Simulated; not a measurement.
Task: Write an input for a single-point calculation of YbF2 with PBE (scalar-relativistic), a cutoff of 420 eV (density cutoff 4 times that), a Γ-centred 10×10×10 mesh and Gaussian smearing of 0.05 eV, without spin polarisation. Forces, stress and eigenvalues are wanted. The structure:
```
CELL_PARAMETERS angstrom
0.0000000000 2.7976661994 2.7976661994
2.7976661994 0.0000000000 2.7976661994
2.7976661994 2.7976661994 0.0000000000
ATOMIC_POSITIONS crystal
Yb 0.0000000000 0.0000000000 0.0000000000
F 0.2500000000 0.2500000000 0.2500000000
F 0.7500000000 0.7500000000 0.7500000000
```

Result: 
```yaml
crystal:
  lattice:
    - [0.0, 2.7976661994, 2.7976661994]
    - [2.7976661994, 0.0, 2.7976661994]
    - [2.7976661994, 2.7976661994, 0.0]
  atoms:
    - { symbol: Yb, position: [0.0, 0.0, 0.0] }
    - { symbol: F, position: [0.25, 0.25, 0.25] }
    - { symbol: F, position: [0.75, 0.75, 0.75] }
basis:
  ecutwfc: 420
  ecutrho_ratio: 4
kpoints:
  mp_grid: { grid: [10, 10, 10] }
hamiltonian:
  xc: pbe
scf:
  occupations: { method: gaussian, width: 0.05 }
output:
  forces: true
  stress: true
  eigenvalues: true
```

Launched as:
```sh
dft run input.yaml --threads 2 --pin off --max-ram 2662MiB --backend cpu --events-out ev --progress --plain --runs-dir out
```

Run as written, it has 38 valence electrons, 869 plane waves at Γ, 48 symmetry operations and 47 irreducible k-points; it took 9 SCF iterations in all. It ran for 1.6 s on 2 threads of Arm Neoverse V2 (shared host), peak memory 0.34 GiB.

The cell came from substitution into a structure type; whether the compound takes it is for experiment to say.
